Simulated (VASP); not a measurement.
# PbTe: A learned difference between two levels of theory, by structures for the difference

PbTe, Pnma (no. 62), 16 atoms in the cell. PBE, delta-learned machine-learned force field; PAW potentials Pb, Te (PBE set).

| Structures for the difference | Force error with the learned difference (meV/Å) | Force error of the base level alone (meV/Å) | Time for a frame with the difference (s) | Time for a frame at the target level (s) | Time (s) |
|---|---|---|---|---|---|
| 8 | 9.8 | 44.3 | 8.6 | 29.2 | 651 |
| 30 | 7.4 | 44.3 | 7.5 | 30.4 | 1411 |

Limits: this is another structure than the stable one of the compound.

## Input of the first row

INCAR.step1:
```
SYSTEM = TePb
ALGO     = Normal         ! electronic algorithm
EDIFF    = 1E-6           ! SCF threshold, eV
ENCUT    = 230            ! plane-wave cutoff, eV
GGA      = PE             ! functional
IBRION   = 11             ! ionic algorithm
ISIF     = 2              ! what is computed and relaxed
ISMEAR   = 0              ! smearing method
ISYM     = 0            
KPAR     = 4            
LASPH    = .True.         ! aspherical terms in the spheres
LCHARG   = .False.        ! write CHGCAR
LREAL    = Auto         
LWAVE    = .False.        ! write WAVECAR
NELM     = 80             ! most SCF steps
NELMIN   = 4            
NSW      = 8              ! ionic steps
PREC     = Normal         ! precision mode
SIGMA    = 0.2            ! smearing width, eV
```

INCAR.step2, as INCAR.step1 but for:
```
- GGA = PE
+ LMIXTAU = .True.
+ METAGGA = R2SCAN
```

INCAR.step3:
```
SYSTEM = TePb
LCHARG   = .False.        ! write CHGCAR
LWAVE    = .False.        ! write WAVECAR
ML_CTIFOR= 0.002        
ML_ICRITERIA= 0            
ML_LMLFF = .True.       
ML_MODE  = select        
```

INCAR.step4:
```
SYSTEM = TePb
LCHARG   = .False.        ! write CHGCAR
LWAVE    = .False.        ! write WAVECAR
ML_LMLFF = .True.       
ML_MODE  = refit         
```

INCAR.step7:
```
SYSTEM = TePb
ALGO     = Normal         ! electronic algorithm
EDIFF    = 1E-6           ! SCF threshold, eV
ENCUT    = 230            ! plane-wave cutoff, eV
GGA      = PE             ! functional
IBRION   = 11             ! ionic algorithm
ISIF     = 2              ! what is computed and relaxed
ISMEAR   = 0              ! smearing method
ISYM     = 0            
KPAR     = 4            
LASPH    = .True.         ! aspherical terms in the spheres
LCHARG   = .False.        ! write CHGCAR
LREAL    = Auto         
LWAVE    = .False.        ! write WAVECAR
ML_LMLFF = .True.       
ML_MODE  = delta        
ML_OUTPUT_MODE= 1            
NELM     = 80             ! most SCF steps
NELMIN   = 4            
NSW      = 8              ! ionic steps
PREC     = Normal         ! precision mode
SIGMA    = 0.2            ! smearing width, eV
```

KPOINTS.step1:
```
k-points
0
Monkhorst-Pack
  2 2 2
```

KPOINTS.step3:
```
k-points
0
Gamma
  1 1 1
```

POSCAR.fr.step1:
```
  0.043399307894    0.091790920473    0.231425593920
  0.988474747749    0.623484948039    0.249193365186
  0.513157036846    0.136254522993    0.229581348429
  0.503134375654    0.592082501908    0.254966771945
  0.479736499325    0.353578125308    0.751722473189
  0.532842399832    0.868147985336    0.700517703967
  0.969857283210    0.373951063211    0.741791931289
  0.006246686938    0.855492290360    0.744699352876
  0.743642090240    0.143589596940    0.901090579255
  0.721329004276    0.610486176669    0.904509823832
  0.232036078332    0.109192282459    0.580615254755
  0.245975097635    0.611624897752    0.562369457059
  0.745323403447    0.383593377446    0.419591110195
  0.764522705800    0.887694899081    0.395363055429
  0.247780649846    0.384062432468    0.073330681174
  0.278112674537    0.847887602426    0.036925028652

  0.005612709679    0.061301560154    0.218345410801
  0.006146681312    0.555038926640    0.202706211371
  0.487685195578    0.060575024923    0.228340333352
  0.507758889981    0.550907333138    0.221428275154
  0.498109357980    0.355059244494    0.714155192755
  0.466081793375    0.812626069481    0.741520772108
  0.006376332636    0.364464054087    0.706172504819
  0.958201416979    0.890100472943    0.725683426819
  0.757967786533    0.114867418949    0.895439199083
  0.770912380350    0.602189360577    0.867369119151
  0.238021383515    0.096688199607    0.568690495160
  0.260593080693    0.606494358238    0.525830282092
  0.754859108194    0.326577079967    0.378133593355
  0.756097850354    0.836430801603    0.368056449461
  0.255911064292    0.340529733456    0.039314153037
  0.243449156247    0.805925758144    0.085141157099

  0.966354827611    0.084241729521    0.249446922131
  0.947853526398    0.575728346400    0.256637892129
  0.489944869419    0.078489123335    0.236318374552
  0.461694764444    0.592666324541    0.244614482256
  0.497112847287    0.380326671033    0.731527109887
  0.534353923272    0.864490854639    0.703964889065
  0.012371679445    0.355674430473    0.731577613977
  0.032175426697    0.886407261043    0.738292136928
  0.718553678168    0.143172985006    0.899003409874
  0.732671217488    0.597052389078    0.927326212620
  0.261679777838    0.123945617960    0.547705251197
  0.203873421527    0.624409230465    0.572345874850
  0.706550036781    0.346025047799    0.403711274025
  0.745293932753    0.824885685351    0.393969666188
  0.193738958876    0.325453309888    0.087750596284
  0.200771449187    0.862002874257    0.065659705736

  0.011064704576    0.081855374524    0.214053651632
  0.951953393850    0.603969293283    0.324264813821
  0.462613969398    0.079173399512    0.259125259097
  0.506567689616    0.591955570482    0.292824164553
  0.438680651238    0.384466595141    0.781562971512
  0.491324545011    0.901455443372    0.818187995479
  0.973858434126    0.402501278458    0.776842802356
  0.965682814875    0.843430654088    0.770324945391
  0.764824988423    0.142993323239    0.918046030769
  0.724790014767    0.600048990700    0.958048405727
  0.245221400212    0.109811184500    0.573907945057
  0.269002470198    0.665236780131    0.603510300183
  0.731768537670    0.352113891606    0.463984513037
  0.759540314051    0.897819153086    0.434055270259
  0.260028759867    0.377700050035    0.128007525480
  0.224963022330    0.826400399672    0.116408830429

  0.956564987981    0.130440308845    0.309989611620
  0.981188335574    0.650025124780    0.307269359936
  0.505694574318    0.134104062722    0.353052049898
  0.456171823543    0.607687974473    0.255451132182
  0.487431053059    0.372145905516    0.843215299484
  0.562711991382    0.838154902412    0.835764079200
  0.027377391982    0.387045542444    0.746651601414
  0.082867532098    0.880888327026    0.791622373695
  0.768177350166    0.116009419608    0.974088445936
  0.784319904823    0.600509448373    0.995273738907
  0.267554101606    0.145702290112    0.665905827296
  0.261924584251    0.645186503860    0.621026885617
  0.737133018274    0.397706567398    0.490751507836
  0.715953425201    0.853421409528    0.462127353214
  0.228858713594    0.356075543179    0.135031888482
  0.256651134077    0.905642836762    0.184302651803

  0.988324838722    0.161538858280    0.269166444246
  0.928763555031    0.613266440212    0.288437744800
  0.485932125365    0.076280470552    0.226847303739
  0.489168393076    0.656113273762    0.292266670632
  0.521425960323    0.345907096978    0.756041253496
  0.514398486675    0.835041192077    0.737238739642
  0.031059095544    0.384086343846    0.797640212494
  0.003506280810    0.867751764698    0.784021188829
  0.780368809768    0.122373861084    0.952217469005
  0.779477524544    0.596259988905    0.909096216407
  0.274846990352    0.090464332260    0.596809367352
  0.216780668055    0.668785667012    0.558839232596
  0.701144556882    0.374738952474    0.399289017714
  0.750471770266    0.894558161820    0.402169624076
  0.233068350062    0.375614127844    0.165058857151
  0.277746895781    0.847705340092    0.054836844154

  0.009530974917    0.165532021874    0.231933977083
  0.017399266011    0.616750464800    0.262524936339
  0.563846590136    0.114564416429    0.243873678488
  0.521594994192    0.653980537993    0.234627270076
  0.519626063438    0.298887549701    0.736941783022
  0.511491160202    0.855270300261    0.705100702644
  0.977755766227    0.335361858859    0.756941965980
  0.998569779546    0.860743205494    0.784243529333
  0.765822218271    0.085750540994    0.884032442594
  0.733235462297    0.668730847368    0.919115783966
  0.247161998081    0.120589642424    0.545810055771
  0.258691499876    0.575009550651    0.572041759265
  0.753421780697    0.399228504514    0.461437891319
  0.759586700910    0.882914435647    0.431581531976
  0.234736780340    0.400744194824    0.080027718518
  0.277036171695    0.891583827529    0.067480171802
```

POSCAR.fr.step2:
```
  0.043399307894    0.091790920473    0.231425593920
  0.988474747749    0.623484948039    0.249193365186
  0.513157036846    0.136254522993    0.229581348429
  0.503134375654    0.592082501908    0.254966771945
  0.479736499325    0.353578125308    0.751722473189
  0.532842399832    0.868147985336    0.700517703967
  0.969857283210    0.373951063211    0.741791931289
  0.006246686938    0.855492290360    0.744699352876
  0.743642090240    0.143589596940    0.901090579255
  0.721329004276    0.610486176669    0.904509823832
  0.232036078332    0.109192282459    0.580615254755
  0.245975097635    0.611624897752    0.562369457059
  0.745323403447    0.383593377446    0.419591110195
  0.764522705800    0.887694899081    0.395363055429
  0.247780649846    0.384062432468    0.073330681174
  0.278112674537    0.847887602426    0.036925028652

  0.005612709679    0.061301560154    0.218345410801
  0.006146681312    0.555038926640    0.202706211371
  0.487685195578    0.060575024923    0.228340333352
  0.507758889981    0.550907333138    0.221428275154
  0.498109357980    0.355059244494    0.714155192755
  0.466081793375    0.812626069481    0.741520772108
  0.006376332636    0.364464054087    0.706172504819
  0.958201416979    0.890100472943    0.725683426819
  0.757967786533    0.114867418949    0.895439199083
  0.770912380350    0.602189360577    0.867369119151
  0.238021383515    0.096688199607    0.568690495160
  0.260593080693    0.606494358238    0.525830282092
  0.754859108194    0.326577079967    0.378133593355
  0.756097850354    0.836430801603    0.368056449461
  0.255911064292    0.340529733456    0.039314153037
  0.243449156247    0.805925758144    0.085141157099

  0.966354827611    0.084241729521    0.249446922131
  0.947853526398    0.575728346400    0.256637892129
  0.489944869419    0.078489123335    0.236318374552
  0.461694764444    0.592666324541    0.244614482256
  0.497112847287    0.380326671033    0.731527109887
  0.534353923272    0.864490854639    0.703964889065
  0.012371679445    0.355674430473    0.731577613977
  0.032175426697    0.886407261043    0.738292136928
  0.718553678168    0.143172985006    0.899003409874
  0.732671217488    0.597052389078    0.927326212620
  0.261679777838    0.123945617960    0.547705251197
  0.203873421527    0.624409230465    0.572345874850
  0.706550036781    0.346025047799    0.403711274025
  0.745293932753    0.824885685351    0.393969666188
  0.193738958876    0.325453309888    0.087750596284
  0.200771449187    0.862002874257    0.065659705736

  0.011064704576    0.081855374524    0.214053651632
  0.951953393850    0.603969293283    0.324264813821
  0.462613969398    0.079173399512    0.259125259097
  0.506567689616    0.591955570482    0.292824164553
  0.438680651238    0.384466595141    0.781562971512
  0.491324545011    0.901455443372    0.818187995479
  0.973858434126    0.402501278458    0.776842802356
  0.965682814875    0.843430654088    0.770324945391
  0.764824988423    0.142993323239    0.918046030769
  0.724790014767    0.600048990700    0.958048405727
  0.245221400212    0.109811184500    0.573907945057
  0.269002470198    0.665236780131    0.603510300183
  0.731768537670    0.352113891606    0.463984513037
  0.759540314051    0.897819153086    0.434055270259
  0.260028759867    0.377700050035    0.128007525480
  0.224963022330    0.826400399672    0.116408830429

  0.956564987981    0.130440308845    0.309989611620
  0.981188335574    0.650025124780    0.307269359936
  0.505694574318    0.134104062722    0.353052049898
  0.456171823543    0.607687974473    0.255451132182
  0.487431053059    0.372145905516    0.843215299484
  0.562711991382    0.838154902412    0.835764079200
  0.027377391982    0.387045542444    0.746651601414
  0.082867532098    0.880888327026    0.791622373695
  0.768177350166    0.116009419608    0.974088445936
  0.784319904823    0.600509448373    0.995273738907
  0.267554101606    0.145702290112    0.665905827296
  0.261924584251    0.645186503860    0.621026885617
  0.737133018274    0.397706567398    0.490751507836
  0.715953425201    0.853421409528    0.462127353214
  0.228858713594    0.356075543179    0.135031888482
  0.256651134077    0.905642836762    0.184302651803

  0.988324838722    0.161538858280    0.269166444246
  0.928763555031    0.613266440212    0.288437744800
  0.485932125365    0.076280470552    0.226847303739
  0.489168393076    0.656113273762    0.292266670632
  0.521425960323    0.345907096978    0.756041253496
  0.514398486675    0.835041192077    0.737238739642
  0.031059095544    0.384086343846    0.797640212494
  0.003506280810    0.867751764698    0.784021188829
  0.780368809768    0.122373861084    0.952217469005
  0.779477524544    0.596259988905    0.909096216407
  0.274846990352    0.090464332260    0.596809367352
  0.216780668055    0.668785667012    0.558839232596
  0.701144556882    0.374738952474    0.399289017714
  0.750471770266    0.894558161820    0.402169624076
  0.233068350062    0.375614127844    0.165058857151
  0.277746895781    0.847705340092    0.054836844154

  0.009530974917    0.165532021874    0.231933977083
  0.017399266011    0.616750464800    0.262524936339
  0.563846590136    0.114564416429    0.243873678488
  0.521594994192    0.653980537993    0.234627270076
  0.519626063438    0.298887549701    0.736941783022
  0.511491160202    0.855270300261    0.705100702644
  0.977755766227    0.335361858859    0.756941965980
  0.998569779546    0.860743205494    0.784243529333
  0.765822218271    0.085750540994    0.884032442594
  0.733235462297    0.668730847368    0.919115783966
  0.247161998081    0.120589642424    0.545810055771
  0.258691499876    0.575009550651    0.572041759265
  0.753421780697    0.399228504514    0.461437891319
  0.759586700910    0.882914435647    0.431581531976
  0.234736780340    0.400744194824    0.080027718518
  0.277036171695    0.891583827529    0.067480171802
```

6 further input files aren't shown.

Commands (each step's output is kept before the next begins):
```
cat potpaw_PBE.64/Pb/POTCAR potpaw_PBE.64/Te/POTCAR > POTCAR
# POSCAR.fr: 7 further structures after the one in POSCAR, taken evenly from ML_AB
cp INCAR.step1 INCAR
cp KPOINTS.step1 KPOINTS
cp POSCAR.step1 POSCAR
mpirun -np 4 vasp_std < POSCAR.fr > vasp.out
# POSCAR.fr: 7 further structures after the one in POSCAR, taken evenly from ML_AB
cp INCAR.step2 INCAR
mpirun -np 4 vasp_std < POSCAR.fr > vasp.out
# ML_AB written from the two interactive runs: energies, forces and stresses of the target level less those of the base level
cp INCAR.step3 INCAR
cp KPOINTS.step3 KPOINTS
cp POSCAR.step3 POSCAR
mpirun -np 4 vasp_gam > vasp.out
cp ML_ABN ML_AB
cp INCAR.step4 INCAR
mpirun -np 4 vasp_gam > vasp.out
# POSCAR.test: 7 further structures after the one in POSCAR, taken evenly from XDATCAR of a force-field run
cp INCAR.step1 INCAR
cp KPOINTS.step1 KPOINTS
cp POSCAR.step5 POSCAR
mpirun -np 4 vasp_std < POSCAR.test > vasp.out
# POSCAR.test: 7 further structures after the one in POSCAR, taken evenly from XDATCAR of a force-field run
cp INCAR.step2 INCAR
mpirun -np 4 vasp_std < POSCAR.test > vasp.out
cp ML_FFN ML_FF
# POSCAR.test: 7 further structures after the one in POSCAR, taken evenly from XDATCAR of a force-field run
cp INCAR.step7 INCAR
mpirun -np 4 vasp_std < POSCAR.test > vasp.out
```

Changes of the last row against the first:
```
(steps 1 and 2)
- NSW = 8
+ NSW = 30
```

VASP 6.6.1 took 651 s on 4 cores (Intel Xeon 6975P-C (Granite Rapids)), a shared host.
